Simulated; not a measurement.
These are results of DFT PBE, scalar-relativistic, plane waves, PAW, and for the lanthanide a 4f-in-core norm-conserving potential, in the program, not measurements. All cells share a 770 eV cutoff and Γ-centred k meshes spaced at most about 0.3 Å⁻¹ (about 0.25 or finer for metals, 2π included). No spin polarisation in the final relaxations.

Temperature and zero-point effects are left out.

Two relaxed structures of ErAs:

A.

```yaml
crystal:
  lattice:
    - [3.66333, 0.00000, 0.00000]
    - [0.00000, 3.66333, 0.00000]
    - [0.00000, 0.00000, 3.24582]
  atoms:
    - { symbol: Er, position: [0.50000, 0.50000, 0.50000] }
    - { symbol: As, position: [0.00000, 0.00000, 0.00000] }
```

B.

```yaml
crystal:
  lattice:
    - [3.53526, 0.00000, 0.00000]
    - [0.00000, 3.53526, 0.00000]
    - [0.00000, 0.00000, 3.53526]
  atoms:
    - { symbol: Er, position: [0.00000, 0.00000, 0.00000] }
    - { symbol: As, position: [0.50000, 0.50000, 0.50000] }
```

Question: Which would you expect to be lower, and how large is the difference?

Answer: B is lower, by 11 meV/atom. A has the tetragonally distorted caesium chloride type, space group P4/mmm (No. 123), 21.8 Å³/atom and no gap on its mesh; B has the caesium chloride type, space group Pm-3m (No. 221), 22.1 Å³/atom and no gap. Counting As atoms around Er (those within 1.25 times the shortest such distance or 1.15 times the sum of covalent radii, 1.27 where that leaves under three), A and B both have Er 8. Both come from invented guesses. A third cell relaxed alike, in Fm-3m, lies 0.50 eV/atom below the lower of the two. The part of the Crystallography Open Database at hand lists ErAs in space group No. 225; sharing a group (Fm-3m) doesn't make a cell the listed structure.

The k mesh leaves some 4 meV/atom of noise in the energy of each metallic cell. Cells relaxed within their symmetry can be saddle points.

The lanthanide is trivalent by construction, without f bands, f moments or other valences.

Timing: 3 of the runs behind this (PBE cell relaxation; inputs of 2 atoms) took 2 to 15 min of wall time each, on one thread of Intel Xeon at 2.5 GHz (Skylake/Cascade Lake). Launch command: `dft run input.yaml --threads 1 --pin off --max-ram 2560MiB --backend cpu --events-out ev --progress --plain --runs-dir out`. The hosts were shared, so the times are rough. The program was a development build.
